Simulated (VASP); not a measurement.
# B16As15 (a cell with a defect) in VASP: notebook, part 2 of 3

VASP 6.6.1.

### Step 3. Relaxation of the atoms, PBE

INCAR

```
  PREC = Accurate
  ENCUT = 520
  EDIFF = 1E-7
  ISMEAR = -1
  SIGMA = 0.01
  LREAL = Auto
  LASPH = T
  NELM = 100
  ALGO = Normal
  ISIF = 2
  LWAVE = F
  LCHARG = F
  GGA = PE
  IBRION = 2
  NSW = 100
  EDIFFG = -0.03
  NELECT = 121.0
```

KPOINTS

```
Automatic mesh
0
Gamma
  1 1 1
  0.25 0.25 0.25
```

POSCAR

```
B16As15
1.0
   -4.8093418000      4.8093418000     -4.8093418000
    4.8093418000      4.8093418000      4.8093418000
    4.8093418000     -4.8093418000     -4.8093418000
B As
16 15
Direct
    0.0000000000      0.0000000000      0.7500000000
    0.0000000000      0.2500000000      0.5000000000
    0.0000000000      0.5000000000      0.2500000000
    0.0000000000      0.7500000000      0.0000000000
    0.2500000000      0.0000000000      0.5000000000
    0.2500000000      0.2500000000      0.2500000000
    0.2500000000      0.5000000000      0.0000000000
    0.2500000000      0.7500000000      0.7500000000
    0.5000000000      0.0000000000      0.2500000000
    0.5000000000      0.2500000000      0.0000000000
    0.5000000000      0.5000000000      0.7500000000
    0.5000000000      0.7500000000      0.5000000000
    0.7500000000      0.0000000000      0.0000000000
    0.7500000000      0.2500000000      0.7500000000
    0.7500000000      0.5000000000      0.5000000000
    0.7500000000      0.7500000000      0.2500000000
    0.0000000000      0.0000000000      0.0000000000
    0.0000000000      0.2500000000      0.7500000000
    0.0000000000      0.5000000000      0.5000000000
    0.0000000000      0.7500000000      0.2500000000
    0.2500000000      0.0000000000      0.7500000000
    0.2500000000      0.2500000000      0.5000000000
    0.2500000000      0.5000000000      0.2500000000
    0.2500000000      0.7500000000      0.0000000000
    0.5000000000      0.0000000000      0.5000000000
    0.5000000000      0.2500000000      0.2500000000
    0.5000000000      0.5000000000      0.0000000000
    0.5000000000      0.7500000000      0.7500000000
    0.7500000000      0.0000000000      0.2500000000
    0.7500000000      0.2500000000      0.0000000000
    0.7500000000      0.7500000000      0.5000000000
```

Potentials or basis: VASP PAW PBE potentials, release 64 (B, As).

The run is started by

```bash
> cat potpaw_PBE.64/B/POTCAR potpaw_PBE.64/As/POTCAR > POTCAR
> mpirun -np 1 vasp_std > vasp.out
```

Run time: 21 min. Hardware: 1 thread of Intel Xeon Platinum 8488C (Sapphire Rapids), shared host; peak memory 0.6 GiB.

It converged, with:

```
Free energy                  : -181.8329 eV
Energy gained by relaxing    : 22.4 meV/atom
Ionic steps                  : 21
Largest force after relaxing : 0.016 eV/Å
Band gap on the k mesh       : none (metal or under the smearing width)
```

Forces in eV/Å, atoms in the order of the input:
```
B   -0.011  0.006 -0.011
B   -0.006 -0.011  0.011
B   -0.011  0.011 -0.006
B   -0.002 -0.002  0.002
B    0.011 -0.006 -0.011
B    0.011  0.011  0.006
B    0.011 -0.011 -0.006
B    0.011  0.006  0.011
B   -0.006  0.011 -0.011
B   -0.011 -0.006  0.011
B   -0.002  0.002 -0.002
B   -0.011 -0.011  0.006
B    0.006 -0.011 -0.011
B    0.002  0.002  0.002
B    0.002 -0.002 -0.002
B    0.006  0.011  0.011
As  -0.004 -0.004  0.008
As   0.004  0.008  0.004
As   0.004 -0.004 -0.008
As  -0.004 -0.008  0.004
As   0.000  0.000  0.000
As  -0.008  0.004 -0.004
As   0.000  0.000  0.000
As  -0.008 -0.004  0.004
As   0.004  0.004  0.008
As   0.004 -0.008 -0.004
As  -0.004  0.004 -0.008
As  -0.004  0.008 -0.004
As   0.000  0.000  0.000
As   0.008  0.004  0.004
As   0.008 -0.004 -0.004
```

Step by step:
```
step  energy change (eV)  largest force (eV/Å)  pressure (GPa)
   1              0.0000                0.7938           -8.02
   2             -0.2244                0.4228           -7.76
   3             -0.2302                0.3514           -7.69
   4             -0.2662                0.2420           -7.53
   5             -0.2785                0.2022           -7.36
   6             -0.3141                0.2787           -7.06
   7             -0.4542                0.7022           -6.05
   8             -0.4458                0.8542           -5.23
   9             -0.5382                0.5047           -5.65
  10             -0.5484                0.4700           -5.59
  11             -0.5662                0.5301           -5.43
  12             -0.5680                0.5600           -5.35
  13             -0.5892                0.5058           -5.32
  14             -0.6394                0.3337           -5.24
  15             -0.6743                0.2207           -5.02
  16             -0.6748                0.2070           -5.04
  17             -0.6815                0.1595           -5.03
  18             -0.6908                0.0872           -4.98
  19             -0.6908                0.0926           -4.98
  20             -0.6931                0.0612           -4.98
  21             -0.6946                0.0162           -4.96
```

Final structure:
```yaml
crystal:
  lattice:
    - [-4.80934, 4.80934, -4.80934]
    - [4.80934, 4.80934, 4.80934]
    - [4.80934, -4.80934, -4.80934]
  atoms:
    - { symbol: B, position: [0.00139, 0.99865, 0.75000] }
    - { symbol: B, position: [0.99726, 0.24861, 0.49861] }
    - { symbol: B, position: [0.00139, 0.50000, 0.24864] }
    - { symbol: B, position: [0.03958, 0.78958, 0.03958] }
    - { symbol: B, position: [0.25135, 0.00136, 0.50274] }
    - { symbol: B, position: [0.25135, 0.25274, 0.25135] }
    - { symbol: B, position: [0.24864, 0.50000, 0.00139] }
    - { symbol: B, position: [0.24865, 0.75139, 0.75000] }
    - { symbol: B, position: [0.50274, 0.00136, 0.25135] }
    - { symbol: B, position: [0.49861, 0.24861, 0.99726] }
    - { symbol: B, position: [0.46042, 0.50000, 0.75000] }
    - { symbol: B, position: [0.49861, 0.74726, 0.49861] }
    - { symbol: B, position: [0.75000, 0.99865, 0.00139] }
    - { symbol: B, position: [0.75000, 0.21042, 0.75000] }
    - { symbol: B, position: [0.75000, 0.50000, 0.46042] }
    - { symbol: B, position: [0.75000, 0.75139, 0.24865] }
    - { symbol: As, position: [0.99855, 0.00132, 0.99855] }
    - { symbol: As, position: [0.00277, 0.25145, 0.75000] }
    - { symbol: As, position: [0.00277, 0.50000, 0.50145] }
    - { symbol: As, position: [0.99855, 0.74855, 0.25132] }
    - { symbol: As, position: [0.25000, 0.00000, 0.75000] }
    - { symbol: As, position: [0.24868, 0.24723, 0.49723] }
    - { symbol: As, position: [0.25000, 0.50000, 0.25000] }
    - { symbol: As, position: [0.25132, 0.74855, 0.99855] }
    - { symbol: As, position: [0.49723, 0.99868, 0.49723] }
    - { symbol: As, position: [0.49723, 0.24723, 0.24868] }
    - { symbol: As, position: [0.50145, 0.50000, 0.00277] }
    - { symbol: As, position: [0.50145, 0.75277, 0.75000] }
    - { symbol: As, position: [0.75000, 0.00000, 0.25000] }
    - { symbol: As, position: [0.75000, 0.25145, 0.00277] }
    - { symbol: As, position: [0.75000, 0.75277, 0.50145] }
```

Levels at points of the mesh, in eV from the Fermi level:
```
           k point  band 58  band 59  band 60  band 61  band 62  band 63
(0.25, 0.25, 0.25)    -0.52    -0.52    -0.52     0.00     1.62     1.62
```

Caveat: the cell carries a net charge on a neutralising background, which shifts energy and pressure; the cell is charged against a uniform background, so pressure and absolute levels hang on convention.

### Step 4. Single point, PBE

INCAR

```
PREC     = Accurate       # precision mode
ENCUT    = 520            # plane-wave cutoff, eV
EDIFF    = 1E-6           # SCF threshold, eV
ISMEAR   = -1             # smearing method
SIGMA    = 0.01           # smearing width, eV
LREAL    = Auto         
LASPH    = T              # aspherical terms in the spheres
NELM     = 100            # most SCF steps
ALGO     = Fast           # electronic algorithm
ISIF     = 2              # what is computed and relaxed
LWAVE    = F              # write WAVECAR
LCHARG   = T              # write CHGCAR
GGA      = PE             # functional
LELF     = T              # ELF
LVHAR    = T            
NBANDS   = 82             # bands
```

KPOINTS is that of step 3.

POSCAR

```
B16As15
1.0
   -4.8093418000      4.8093418000     -4.8093418000
    4.8093418000      4.8093418000      4.8093418000
    4.8093418000     -4.8093418000     -4.8093418000
B As
16 15
Direct
    0.0008987682      0.0009756998      0.7513446754
   -0.0010808695      0.2494031098      0.5005073898
    0.0012583883      0.4996679098      0.2500576530
    0.0209345598      0.7702863208      0.0188129517
    0.2496493034     -0.0010902165      0.5006109280
    0.2516611509      0.2517972977      0.2526110832
    0.2496512566      0.5002310009      0.0022217208
    0.2516250246      0.7502019362      0.7513384966
    0.5024275146      0.0008712486      0.2525375310
    0.5004006767      0.2497156330      0.0021617240
    0.4806922340      0.4971557876      0.7515582647
    0.5000270918      0.7480258856      0.5004916506
    0.7508984314     -0.0009631545      0.0021607599
    0.7475525387      0.2297457199      0.7511117899
    0.7535734886      0.5027330491      0.4839634041
    0.7504077242      0.7505602841      0.2501552169
    0.0001199989     -0.0003893591      0.0002824265
   -0.0010981998      0.2532683322      0.7513245680
    0.0013957315      0.5005097933      0.5023911830
   -0.0026157755      0.7466793652      0.2463994011
    0.2506663424     -0.0000143968      0.7513656373
    0.2512307479      0.2493035658      0.5012987833
    0.2506429321      0.4999256433      0.2513407616
    0.2501892271      0.7493702856      0.0001963491
    0.4998753876      0.0001874275      0.5011075771
    0.5023641985      0.2516358572      0.2563400117
    0.5011585507      0.4994016157      0.0015741054
    0.5039252576      0.7482300504      0.7513791141
    0.7506641681     -0.0000301298      0.2513438136
    0.7500736629      0.2505879384      0.0014190399
    0.7512129317      0.7506096023      0.5025158456
```

Potentials or basis: VASP PAW PBE potentials, release 64 (B, As).

The run is started by

```bash
> cat potpaw_PBE.64/B/POTCAR potpaw_PBE.64/As/POTCAR > POTCAR
> mpirun -np 1 vasp_std > vasp.out
```

OUTCAR:

```text
PREC = Accurate
   ENCUT = 520
   EDIFF = 1E-6
   ISMEAR = -1
   LREAL = Auto
   LASPH = T
   NELM = 100
   ISIF = 2
   GGA = PE

 ion  position               nearest neighbor table
   1  0.001  0.001  0.751-  31 2.08  17 2.08  21 2.08  18 2.11
   2  0.999  0.249  0.501-  29 2.07  18 2.08  19 2.08  22 2.10
   3  0.001  0.500  0.250-  23 2.07  20 2.08  30 2.08  19 2.10
   4  0.021  0.770  0.019-  24 2.03  17 2.03  20 2.04
   5  0.250  0.999  0.501-  25 2.08  22 2.08  21 2.08  20 2.11
   6  0.252  0.252  0.253-  23 2.07  26 2.08  22 2.08  17 2.10
   7  0.250  0.500  0.002-  23 2.07  18 2.08  24 2.08  27 2.10
   8  0.252  0.750  0.751-  24 2.08  19 2.08  21 2.08  28 2.11
   9  0.502  0.001  0.253-  29 2.07  26 2.08  25 2.08  24 2.10
  10  0.500  0.250  0.002-  27 2.08  30 2.08  21 2.08  26 2.11
  11  0.481  0.497  0.752-  27 2.03  22 2.03  28 2.04
  12  0.500  0.748  0.500-  23 2.07  28 2.08  31 2.08  25 2.10
  13  0.751  0.999  0.002-  29 2.07  28 2.08  17 2.08  30 2.10
  14  0.748  0.230  0.751-  25 2.03  30 2.03  18 2.04
  15  0.754  0.503  0.484-  19 2.03  31 2.03  26 2.04
  16  0.750  0.751  0.250-  29 2.07  20 2.08  27 2.08  31 2.10
  17  0.000  1.000  0.000-   4 2.03   1 2.08  13 2.08   6 2.10
  18  0.999  0.253  0.751-  14 2.04   2 2.08   7 2.08   1 2.11
  19  0.001  0.501  0.502-  15 2.03   8 2.08   2 2.08   3 2.10
  20  0.997  0.747  0.246-   4 2.04   3 2.08  16 2.08   5 2.11
  21  0.251  1.000  0.751-   5 2.08  10 2.08   1 2.08   8 2.08
[... 8 lines left out ...]
  30  0.750  0.251  0.001-  14 2.03  10 2.08   3 2.08  13 2.10
  31  0.751  0.751  0.503-  15 2.03   1 2.08  12 2.08  16 2.10

  LATTYP: Found a body centered cubic cell.
 ALAT       =     9.6186836000

  Lattice vectors:

 A1 = (  -4.8093418000,   4.8093418000,  -4.8093418000)
 A2 = (   4.8093418000,   4.8093418000,   4.8093418000)
 A3 = (   4.8093418000,  -4.8093418000,  -4.8093418000)

Analysis of symmetry for initial positions (statically):
=====================================================================
 Subroutine PRICEL returns:
 Original cell was already a primitive cell.

 Routine SETGRP: Setting up the symmetry group for a
 body centered cubic supercell.

 Subroutine GETGRP returns: Found  1 space group operations
 (whereof  1 operations were pure point group operations)
 out of a pool of 48 trial point group operations.

The static configuration has the point symmetry C_1 .

Analysis of symmetry for dynamics (positions and initial velocities):
=====================================================================
 Subroutine PRICEL returns:
 Original cell was already a primitive cell.

 Routine SETGRP: Setting up the symmetry group for a
 body centered cubic supercell.

 Subroutine GETGRP returns: Found  1 space group operations
 (whereof  1 operations were pure point group operations)
 out of a pool of 48 trial point group operations.

The dynamic configuration has the point symmetry C_1 .

 Subroutine INISYM returns: Found  1 space group operations
 (whereof  1 operations are pure point group operations),
 and found     1 'primitive' translations

----------------------------------------------------------------------------------------

                                     Primitive cell

  volume of cell :     444.9559

  direct lattice vectors                    reciprocal lattice vectors
    -4.809341800  4.809341800 -4.809341800     0.000000000  0.103964330 -0.103964330
     4.809341800  4.809341800  4.809341800     0.103964330  0.103964330  0.000000000
     4.809341800 -4.809341800 -4.809341800     0.103964330  0.000000000 -0.103964330

  length of vectors
[... 101 lines left out ...]
   dimension x,y,z NGX =    64 NGY =   64 NGZ =   64
   dimension x,y,z NGXF=   128 NGYF=  128 NGZF=  128
   ions per type =              16  15
   NGX,Y,Z   is equivalent  to a cutoff of  12.77, 12.77, 12.77 a.u.
   NGXF,Y,Z  is equivalent  to a cutoff of  25.55, 25.55, 25.55 a.u.
 SYSTEM =  unknown system
   PREC   = accura    normal or accurate (medium, high low for compatibility)
   ISTART =      0    job   : 0-new  1-cont  2-samecut
   ICHARG =      2    charge: 1-file 2-atom 10-const
   ISPIN  =      1    spin polarized calculation?
   LNONCOLLINEAR =      F non collinear calculations
   LSORBIT =      F    spin-orbit coupling
   LASPH  =      T    aspherical Exc in radial PAW
   ENCUT  =  520.0 eV  38.22 Ry    6.18 a.u.  15.49 15.49 15.49*2*pi/ulx,y,z
   NELM   =    100;   NELMIN=  2; NELMDL= -5     # of ELM steps
   EDIFF  = 0.1E-05   stopping-criterion for ELM
   LREAL  =      T    real-space projection
   EDIFFG = 0.1E-04   stopping-criterion for IOM
   NSW    =      0    number of steps for IOM
   IBRION =     -1    ionic relax: 0-MD 1-quasi-New 2-CG
   NFREE  =      0    steps in history (QN), initial steepest desc. (CG)
   ISIF   =      2    stress and relaxation
   ISYM   =      2    0-nonsym 1-usesym 2-fastsym
   POTIM  = 0.5000    time-step for ionic-motion
   TEBEG  =    0.0;   TEEND  =   0.0 temperature during run
   PSTRESS=    0.0 pullay stress
   NELECT =     123.0000    total number of electrons
   NUPDOWN=      -1.0000    fix difference up-down
   EMIN   =  10.00;   EMAX   =-10.00  energy-range for DOS
   EFERMI =   0.00;   METHOD = LEGACY
   ISMEAR =    -1;   SIGMA  =   0.01  broadening in eV -4-tet -1-fermi 0-gaus
   EFERMI_NEDOS =   21; number of points for ismear=-14 and -15
   IALGO  =     68    algorithm
   IMIX   =      4    mixing-type and parameters
     AMIX     =   0.40;   BMIX     =  1.00
     AMIX_MAG =   1.60;   BMIX_MAG =  1.00
  volume/ion in A,a.u.               =      14.35        96.86
  Fermi-wavevector in a.u.,A,eV,Ry     =   1.066443  2.015285 15.473909  1.137300
  Thomas-Fermi vector in A             =   2.202027
   LORBIT       =      0    0 simple, 1 ext, 2 COOP (PROOUT), +10 PAW based schemes
   GGA     = PE    functional components
   LHFCALC =     F    Hartree Fock is set to
   AEXX    =    0.0000 exact exchange contribution
   IVDW    =     0    specifies the selected vdW correction
   LEPSILON=     F    determine dielectric tensor
   LRPA    =     F    only Hartree local field effects (RPA)
 non-spin polarized calculation
 RMM-DIIS sequential band-by-band and
  energy-cutoff  :      520.00
  volume of cell :      444.96
 maximum number of plane-waves:     11992
 NGX is ok and might be reduce to    64
   NGX = 31   NGY = 31   NGZ = 31

 number of electron     123.0000000 magnetization

 Free energy of the ion-electron system (eV)
  ---------------------------------------------------
  ext. energy  EPLUGINS =         0.00000000
  ---------------------------------------------------
  free energy    TOTEN  =      -170.65897838 eV

  energy without entropy =     -170.64177861  energy(sigma->0) =     -170.65037849

 E-fermi :   6.5376     XC(G=0): -10.2746

 val. band max:        4.5893532698   @ k =   0.2500   0.2500   0.2500
 cond. band min:       6.5389347230   @ k =   0.2500   0.2500   0.2500
 fundamental gap:      1.9495814532
 Fermi energy:         6.5376026223

 k-point     1 :       0.2500    0.2500    0.2500
  band No.  band energies     occupation
      1      -8.8410      2.00000
      2      -8.8391      2.00000
      3      -8.8168      2.00000
      4      -8.4355      2.00000
      5      -6.6658      2.00000
      6      -6.6640      2.00000
[... 65 lines left out ...]
     72       8.1218      0.00000
     73       8.1225      0.00000
 [bands above 73 left out]

------------------------ aborting loop because EDIFF is reached ----------------------------------------

  FORCE on cell =-STRESS in cart. coord.  units (eV):
  Direction    XX          YY          ZZ          XY          YZ          ZX
  --------------------------------------------------------------------------------------
  -------------------------------------------------------------------------------------
  Total       -1.1155151      3.3437108     -1.2093263     -0.0004568     -0.0052206     -0.0284472
  in kB       -4.0166975     12.0398857     -4.3544886     -0.0016449     -0.0187980     -0.1024315
  external PRESSURE =       1.2228998 kB  Pullay stress =       0.0000000 kB

 VOLUME and BASIS-vectors are now :
 -----------------------------------------------------------------------------
  energy-cutoff  :      520.00
  volume of cell :      444.96
      direct lattice vectors                 reciprocal lattice vectors
    -4.809341800  4.809341800 -4.809341800     0.000000000  0.103964330 -0.103964330
     4.809341800  4.809341800  4.809341800     0.103964330  0.103964330  0.000000000
     4.809341800 -4.809341800 -4.809341800     0.103964330  0.000000000 -0.103964330

 POSITION                                       TOTAL-FORCE (eV/Angst)
 -----------------------------------------------------------------------------------
      3.61384     -3.60446     -3.61310         0.008116      0.002222     -0.000849
     -1.19757      3.59650     -6.01179         0.000673     -0.000247     -0.006138
      3.59963      1.20651      1.19441         0.005298     -0.002424     -0.000383
      3.69437      3.71477      3.51341        -0.023551     -0.030251      0.022140
      6.01106      3.59714      1.19584        -0.002839     -0.003061      0.000741
      1.21555      1.20641     -1.21424        -0.003167     -0.005809     -0.003707
[... 23 lines left out ...]
     -2.39537      4.80570     -2.40902        -0.005815     -0.010119     -0.003607
      2.41387      4.80601     -2.41967         0.003673      0.009931      0.006030
 -----------------------------------------------------------------------------------
    total drift:                               -0.016318      0.032495      0.062023

  FREE ENERGIE OF THE ION-ELECTRON SYSTEM (eV)
  ---------------------------------------------------
  free  energy   TOTEN  =      -170.6589783754 eV

  energy  without entropy=     -170.6417786090  energy(sigma->0) =     -170.65037849
```

It took 2.6 min on 1 thread of Intel Xeon Platinum 8488C (Sapphire Rapids), shared host; peak memory 0.57 GiB.

Results:

```
Free energy            : -170.6590 eV
Pressure               : 0.1 GPa
Largest force          : 0.045 eV/Å
Band gap on the k mesh : none (metal or under the smearing width)
```

Forces on the atoms (eV/Å):
```
B    0.008  0.002 -0.001
B    0.001  0.000 -0.006
B    0.005 -0.002  0.000
B   -0.024 -0.030  0.022
B   -0.003 -0.003  0.001
B   -0.003 -0.006 -0.004
B   -0.005  0.001  0.001
B   -0.004  0.004 -0.006
B   -0.001 -0.003  0.001
B    0.002 -0.002 -0.003
B   -0.028  0.026 -0.013
B    0.004  0.004 -0.004
B    0.002  0.002 -0.001
B    0.027  0.033  0.004
B    0.029 -0.029 -0.020
B    0.002 -0.006 -0.005
As   0.007  0.013  0.017
As  -0.006  0.002 -0.008
As  -0.005  0.004 -0.013
As   0.006 -0.006 -0.011
As  -0.001 -0.001  0.007
As  -0.003 -0.010  0.007
As  -0.001  0.003  0.008
As   0.000  0.012  0.000
As  -0.009 -0.004  0.016
As  -0.015 -0.007  0.008
As   0.006 -0.003 -0.014
As   0.011  0.005  0.006
As  -0.001  0.003  0.008
As  -0.006 -0.010 -0.004
As   0.004  0.010  0.006
```

Stress tensor (GPa, compression positive):
```
-0.40  0.00 -0.01
 0.00  1.20  0.00
-0.01  0.00 -0.44
```

Levels at points of the mesh, in eV from the Fermi level:
```csv
k point,band 58,band 59,band 60,band 61,band 62,band 63,band 64,band 65
"(0.25, 0.25, 0.25)",-2.28,-2.27,-2.27,-1.95,0.00,0.04,0.04,1.23
```

(Part 2 of 3 ends here.)
